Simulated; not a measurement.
# Run, Bi$_{6}$Cl$_{2}$O$_{7}$F

Input file of the program:

```yaml
crystal:
  lattice:
    - [0.008444, 5.721143, -0.042651]
    - [5.527652, 0.008515, 0.130076]
    - [-2.732072, 2.926791, -9.726187]
  atoms:
    - { symbol: Bi, position: [0.699028, 0.247723, 0.995946] }
    - { symbol: Bi, position: [0.287536, 0.753878, 0.999595] }
    - { symbol: Bi, position: [0.342919, 0.079519, 0.713726] }
    - { symbol: Bi, position: [0.056658, 0.427975, 0.293355] }
    - { symbol: Bi, position: [0.637739, 0.938441, 0.298668] }
    - { symbol: Bi, position: [0.946518, 0.559646, 0.703093] }
    - { symbol: Cl, position: [0.493376, 0.509303, 0.505439] }
    - { symbol: Cl, position: [0.007056, 0.995841, 0.495751] }
    - { symbol: O, position: [0.13279, 0.403907, 0.814832] }
    - { symbol: O, position: [0.942231, 0.087907, 0.189226] }
    - { symbol: O, position: [0.884826, 0.607109, 0.183375] }
    - { symbol: O, position: [0.051025, 0.885436, 0.815675] }
    - { symbol: O, position: [0.622889, 0.528171, 0.868098] }
    - { symbol: O, position: [0.492903, 0.977477, 0.131105] }
    - { symbol: O, position: [0.367199, 0.480481, 0.132357] }
    - { symbol: F, position: [0.494925, 0.017961, 0.876003] }
kpoints:
  mp_grid: { grid: [4, 4, 2], shift: [0.5, 0.5, 0.5] }
magnetization:
  spin_polarized: false
scf:
  occupations: { method: fermi_dirac }
  lower_state_search: "off"
  max_iter: 200
hamiltonian:
  pseudopotentials: { kind: paw }
  xc: r2scan
basis:
  ecutwfc: 500
  fft_grid_basis: typed
output:
  forces: true
  stress: true
  eigenvalues: true
  populations: true
  elf: true
  write_potential: true
  volumetric_format: npy
  dos:
    e_range: [-12, 8]
    de: 0.05
    projected: { site_lists: { Bi: [Bi], Cl: [Cl], F: [F], O: [O] } }
checkpoint:
  read: saved_state
```

The run starts from an earlier solution of this cell. 

Excerpt of what it printed:

```
SCF iter   1: F=-81422.1934 eV  Δρ=8.99e-4  dr2=3.65e-3  dr2_τ=8.69e-4
SCF iter   2: F=-81422.1957 eV  Δρ=4.63e-4  dr2=7.19e-4  dr2_τ=7.40e-5
SCF iter   3: F=-81422.1959 eV  Δρ=2.25e-4  dr2=2.09e-4  dr2_τ=1.69e-5
SCF iter   4: F=-81422.1961 eV  Δρ=7.66e-5  dr2=3.76e-5  dr2_τ=2.27e-6
SCF iter   5: F=-81422.1961 eV  Δρ=3.76e-5  dr2=7.02e-6  dr2_τ=5.45e-7
SCF iter   6: F=-81422.1961 eV  Δρ=1.47e-5  dr2=1.25e-6  dr2_τ=8.06e-8
SCF iter   7: F=-81422.1961 eV  Δρ=7.25e-6  dr2=2.56e-7  dr2_τ=1.94e-8
SCF iter   8: F=-81422.1961 eV  Δρ=3.26e-6  dr2=3.99e-8  dr2_τ=4.40e-9
Free energy (F): -81422.1961 eV
Harris-Foulkes:  -81422.1961 eV  (|F-HF|=1.38e-8)
Internal energy: -81422.0834 eV  (E = F + TS)
E sigma→0 (E₀):  -81422.1398 eV
Entropy (-TS):   -0.1126 eV (-7.040 meV/atom)
Fermi energy:    10.3530 eV
--- Forces (eV/Å), atoms counted from 1 ---
  atom   1  Bi     1.0690     1.6657    -2.1749
  atom   2  Bi    -1.4133    -0.5591    -1.7862
  atom   3  Bi    -0.7764    -0.1689     2.5315
  atom   4  Bi     0.4336     0.2846     0.6778
  atom   5  Bi    -0.2848    -0.2715     1.0125
  atom   6  Bi    -0.4444    -0.8456     0.0329
  atom   7  Cl    -0.0929     0.0773     0.0790
  atom   8  Cl    -0.0333    -0.1239    -0.0993
  atom   9  O      0.7156    -0.8050    -0.7888
  atom  10  O      0.6152    -0.0716    -0.0591
  atom  11  O     -0.4657    -0.4384    -0.3258
  atom  12  O      1.2265     0.6168    -0.1848
  atom  13  O     -0.7555     0.6636     0.4340
  atom  14  O      0.5526     0.4583     0.0617
  atom  15  O      0.1583    -0.2583     0.4389
  atom  16  F     -0.5046    -0.2240     0.1503
--- Stress (GPa, compression-positive) ---
        5.0115       0.1325      -2.5635
        0.1325       2.0457      -1.2278
       -2.5635      -1.2278      -0.1145
  P = ⅓ Tr σ = 2.3143 GPa (23.143 kbar)
--- Löwdin populations: 16 sites ---
  site symbol       q [e]
     0     Bi     13.5115
     1     Bi     13.4916
     2     Bi     13.7748
     3     Bi     13.6325
     4     Bi     13.6563
     5     Bi     13.6498
     6     Cl      7.5551
     7     Cl      7.5547
     8      O      6.8353
     9      O      6.8404
    10      O      6.8369
    11      O      6.8518
    12      O      6.8749
    13      O      6.8599
    14      O      6.8458
    15      F      7.5166
  spilling = 0.0047 (of n_electrons = 153.0000)
```

Origin: a cell with a point defect, so it need not be a known compound. Caveats: odd electron count without spin polarisation, so a magnetic state may lie lower; the k mesh is coarse if the cell is a metal; atoms or cell far from equilibrium.

Cost: the run behind this (16 atoms in its input) took 2.6 min (wall time) on 2 threads (processor not recorded). The program was a development build.
